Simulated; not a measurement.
# Stability checks on a candidate for AuCl

The cell was found from a structure generator's guess, not taken from experiment.

Theory: DFT PBE, scalar-relativistic, plane waves, PAW. The final run on the 4-atom cell used 420 eV, a Γ-centred 6×6×6 mesh, 0.02 eV smearing and no spin polarisation.

```cif
data_structure
_symmetry_space_group_name_H-M 'P-1'
_symmetry_Int_Tables_number 2
_cell_length_a 4.6098
_cell_length_b 4.6148
_cell_length_c 6.1720
_cell_angle_alpha 90.896
_cell_angle_beta 90.042
_cell_angle_gamma 96.243
_cell_volume 130.51
loop_
_atom_site_label
_atom_site_type_symbol
_atom_site_symmetry_multiplicity
_atom_site_Wyckoff_symbol
_atom_site_fract_x
_atom_site_fract_y
_atom_site_fract_z
_atom_site_occupancy
Au1 Au 1 a 0.00000 0.00000 0.00000 1
Au2 Au 1 e 0.50000 0.50000 0.00000 1
Cl1 Cl 2 i 0.75069 0.25527 0.25504 1
```

Energies over the elements count from the elements' standard structures at the same level (Cl₂ as a molecule), with no fitted energy shifts.

Problem. These tests were run: energy against the elements; phonons on a 2×2×1 q mesh. What do they show?

Solution.

```
                       test                                                                                    result
energy against the elements                                                                            −0.246 eV/atom
  phonons on a 2×2×1 q mesh  no imaginary mode on the mesh, but the interpolation dips to 45i cm⁻¹ between its points
```

It fails none of these tests outright. Whether a mixture of other phases lies lower isn't tested here. Undecided within the accuracy: phonons on a 2×2×1 q mesh.

Weakly bound directions are ill-defined at this level, which has no dispersion term. Spin–orbit coupling, which can matter for Au, is left out. The run for the phonons used a 6×6×6 k mesh.

Wall times, where recorded: PBE single point (4 atoms), 5.9 s; PBE cell relaxation (4 atoms), 47 s; PBE phonon run, 27 min. They ran on one thread of Arm Neoverse V2. Launch command: `dft run input.yaml --threads 1 --pin off --max-ram 3072MiB --backend cpu --events-out ev --progress --plain --runs-dir out`. This isn't a like-for-like benchmark. The hosts were shared, and the program was a development build.
